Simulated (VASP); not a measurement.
# C6H6 in VASP: a series of runs, part 2 of 2

VASP 6.6.1. Earlier steps stand in the parts before.

### 3 Relaxation of the atoms, PBE

Input file INCAR:

```
ALGO     = Normal         # electronic algorithm
EDIFF    = 1E-6           # SCF threshold, eV
EDIFFG   = -0.005         # ionic threshold
ENCUT    = 520            # plane-wave cutoff, eV
GGA      = PE             # functional
IBRION   = 2              # ionic algorithm
ISIF     = 2              # what is computed and relaxed
ISMEAR   = 0              # smearing method
LASPH    = True           # aspherical terms in the spheres
LCHARG   = False          # write CHGCAR
LREAL    = False          # projectors in reciprocal space
LWAVE    = False          # write WAVECAR
NELM     = 100            # most SCF steps
NSW      = 80             # ionic steps
PREC     = Accurate       # precision mode
SIGMA    = 0.01           # smearing width, eV
```

Input file KPOINTS:

```
k-points
0
Gamma
  1 1 1
```

Input file POSCAR:

```
HC
1.0
   14.0000000000      0.0000000000      0.0000000000
    0.0000000000     13.0000000000      0.0000000000
    0.0000000000      0.0000000000     12.0000000000
C H
6 6
Direct
    0.4006005200      0.4926987720      0.5000000037
    0.4444288573      0.5890535894      0.4999999919
    0.5438283369      0.5963548176      0.4999999960
    0.5993994798      0.5073012282      0.5000000005
    0.5555711427      0.4109464108      0.4999999919
    0.4561716625      0.4036451828      0.4999999946
    0.3231568792      0.4870102743      0.5000000204
    0.4011325380      0.6584365899      0.4999999796
    0.5779756590      0.6714263158      0.4999999997
    0.6768431208      0.5129897254      0.5000000129
    0.5988674622      0.3415634099      0.4999999889
    0.4220243408      0.3285736842      0.4999999912
```

Potentials or basis: VASP PAW PBE potentials, release 64 (C, H).

On the command line:

```bash
$ cat potpaw_PBE.64/C/POTCAR potpaw_PBE.64/H/POTCAR > POTCAR
$ mpirun -np 1 vasp_gam > vasp.out
```

OUTCAR:

```text
EDIFF = 1E-6
   EDIFFG = -0.005
   ENCUT = 520
   GGA = PE
   IBRION = 2
   ISIF = 2
   ISMEAR = 0
   LASPH = True
   LREAL = False
   NELM = 100
   NSW = 80
   PREC = Accurate

 ion  position               nearest neighbor table
   1  0.401  0.493  0.500-   7 1.09   6 1.39   2 1.39
   2  0.444  0.589  0.500-   8 1.09   3 1.39   1 1.39
   3  0.544  0.596  0.500-   9 1.09   2 1.39   4 1.39
   4  0.599  0.507  0.500-  10 1.09   5 1.39   3 1.39
   5  0.556  0.411  0.500-  11 1.09   4 1.39   6 1.39
   6  0.456  0.404  0.500-  12 1.09   1 1.39   5 1.39
   7  0.323  0.487  0.500-   1 1.09
   8  0.401  0.658  0.500-   2 1.09
   9  0.578  0.671  0.500-   3 1.09
  10  0.677  0.513  0.500-   4 1.09
  11  0.599  0.342  0.500-   5 1.09
  12  0.422  0.329  0.500-   6 1.09

  LATTYP: Found a simple orthorhombic cell.
 ALAT       =    12.0000000000
 B/A-ratio  =     1.0833333333
 C/A-ratio  =     1.1666666667

  Lattice vectors:

 A1 = (   0.0000000000,   0.0000000000, -12.0000000000)
 A2 = (   0.0000000000,  13.0000000000,   0.0000000000)
 A3 = (  14.0000000000,   0.0000000000,   0.0000000000)

Analysis of symmetry for initial positions (statically):
=====================================================================
 Subroutine PRICEL returns:
 Original cell was already a primitive cell.

 Routine SETGRP: Setting up the symmetry group for a
 simple orthorhombic supercell.

 Subroutine GETGRP returns: Found  4 space group operations
 (whereof  4 operations were pure point group operations)
 out of a pool of  8 trial point group operations.

The static configuration has the point symmetry C_2h.

Analysis of symmetry for dynamics (positions and initial velocities):
=====================================================================
 Subroutine PRICEL returns:
 Original cell was already a primitive cell.

 Routine SETGRP: Setting up the symmetry group for a
 simple orthorhombic supercell.

 Subroutine GETGRP returns: Found  4 space group operations
[... 109 lines left out ...]
   PSTRESS=    0.0 pullay stress
   NELECT =      30.0000    total number of electrons
   NUPDOWN=      -1.0000    fix difference up-down
   EMIN   =  10.00;   EMAX   =-10.00  energy-range for DOS
   EFERMI =   0.00;   METHOD = LEGACY
   ISMEAR =     0;   SIGMA  =   0.01  broadening in eV -4-tet -1-fermi 0-gaus
   EFERMI_NEDOS =   21; number of points for ismear=-14 and -15
   IALGO  =     38    algorithm
   IMIX   =      4    mixing-type and parameters
     AMIX     =   0.40;   BMIX     =  1.00
     AMIX_MAG =   1.60;   BMIX_MAG =  1.00
  volume/ion in A,a.u.               =     182.00      1228.20
  Fermi-wavevector in a.u.,A,eV,Ry     =   0.392071  0.740906  2.091480  0.153719
  Thomas-Fermi vector in A             =   1.335169
   LORBIT       =      0    0 simple, 1 ext, 2 COOP (PROOUT), +10 PAW based schemes
   GGA     = PE    functional components
   LHFCALC =     F    Hartree Fock is set to
   AEXX    =    0.0000 exact exchange contribution
   IVDW    =     0    specifies the selected vdW correction
   LEPSILON=     F    determine dielectric tensor
   LRPA    =     F    only Hartree local field effects (RPA)
 conjugate gradient relaxation of ions
 non-spin polarized calculation
 Gauss-broadening in eV      SIGMA  =   0.01
  energy-cutoff  :      520.00
  volume of cell :     2184.00
 maximum number of plane-waves:     29381
 NGX is ok and might be reduce to   108
   NGX = 53   NGY = 49   NGZ = 45

--------------------------------------- Ionic step        1  -------------------------------------------

 number of electron      29.9999999 magnetization

 Free energy of the ion-electron system (eV)
  ---------------------------------------------------
  ext. energy  EPLUGINS =         0.00000000
  ---------------------------------------------------
  free energy    TOTEN  =       -76.01503086 eV

  energy without entropy =      -76.01503086  energy(sigma->0) =      -76.01503086

------------------------ aborting loop because EDIFF is reached ----------------------------------------

  FORCE on cell =-STRESS in cart. coord.  units (eV):
  Direction    XX          YY          ZZ          XY          YZ          ZX
  --------------------------------------------------------------------------------------
  -------------------------------------------------------------------------------------
  Total        0.9751815      0.9747702     -0.1166614      0.0000346      0.0000000      0.0000000
  in kB        0.7153909      0.7150891     -0.0855825      0.0000254      0.0000000      0.0000000
  external PRESSURE =       0.4482992 kB  Pullay stress =       0.0000000 kB
[... 171 lines left out ...]
--------------------------------------- Ionic step        5  -------------------------------------------

 number of electron      29.9999998 magnetization

 Free energy of the ion-electron system (eV)
  ---------------------------------------------------
  ext. energy  EPLUGINS =         0.00000000
  ---------------------------------------------------
  free energy    TOTEN  =       -76.01829113 eV

  energy without entropy =      -76.01829113  energy(sigma->0) =      -76.01829113

 E-fermi :  -6.0393     XC(G=0):  -0.7632

 val. band max:       -6.0942609754   @ k =   0.0000   0.0000   0.0000
 cond. band min:      -1.0015920601   @ k =   0.0000   0.0000   0.0000
 fundamental gap:      5.0926689153
 Fermi energy:        -6.0393469994

 k-point     1 :       0.0000    0.0000    0.0000
  band No.  band energies     occupation
      1     -20.9504      2.00000
      2     -18.1714      2.00000
      3     -18.1714      2.00000
      4     -14.5569      2.00000
      5     -14.5569      2.00000
      6     -12.6150      2.00000
[... 53 lines left out ...]
  FREE ENERGIE OF THE ION-ELECTRON SYSTEM (eV)
  ---------------------------------------------------
  free  energy   TOTEN  =       -76.0182911262 eV

  energy  without entropy=      -76.0182911262  energy(sigma->0) =      -76.01829113

 reached required accuracy - stopping structural energy minimisation
```

Wall time 4.1 min (1 thread of AMD EPYC 9R45 (Zen 5), shared host); peak memory 1.8 GiB.

What came out:

```
Free energy                     : -76.0183 eV
Energy gained by relaxing       : 0.3 meV/atom
Ionic steps                     : 5
Gap between the frontier levels : 5.09 eV
```

Step by step:
```
step  energy change (eV)  largest force (eV/Å)  pressure (GPa)
   1              0.0000                0.1482            0.04
   2             -0.0013                0.2268            0.01
   3             -0.0020                0.1448            0.02
   4             -0.0032                0.0248           -0.01
   5             -0.0033                0.0017           -0.01
```

Final structure:
```cif
data_structure
_symmetry_space_group_name_H-M 'P 1'
_symmetry_Int_Tables_number 1
_cell_length_a 14.0000
_cell_length_b 13.0000
_cell_length_c 12.0000
_cell_angle_alpha 90.000
_cell_angle_beta 90.000
_cell_angle_gamma 90.000
_cell_volume 2184.00
loop_
_atom_site_label
_atom_site_type_symbol
_atom_site_fract_x
_atom_site_fract_y
_atom_site_fract_z
_atom_site_occupancy
C1 C 0.40039 0.49268 0.50000 1
C2 C 0.44431 0.58925 0.50000 1
C3 C 0.54392 0.59656 0.50000 1
C4 C 0.59961 0.50732 0.50000 1
C5 C 0.55569 0.41075 0.50000 1
C6 C 0.45608 0.40344 0.50000 1
H1 H 0.32263 0.48697 0.50000 1
H2 H 0.40084 0.65891 0.50000 1
H3 H 0.57821 0.67193 0.50000 1
H4 H 0.67737 0.51303 0.50000 1
H5 H 0.59916 0.34109 0.50000 1
H6 H 0.42179 0.32807 0.50000 1
```
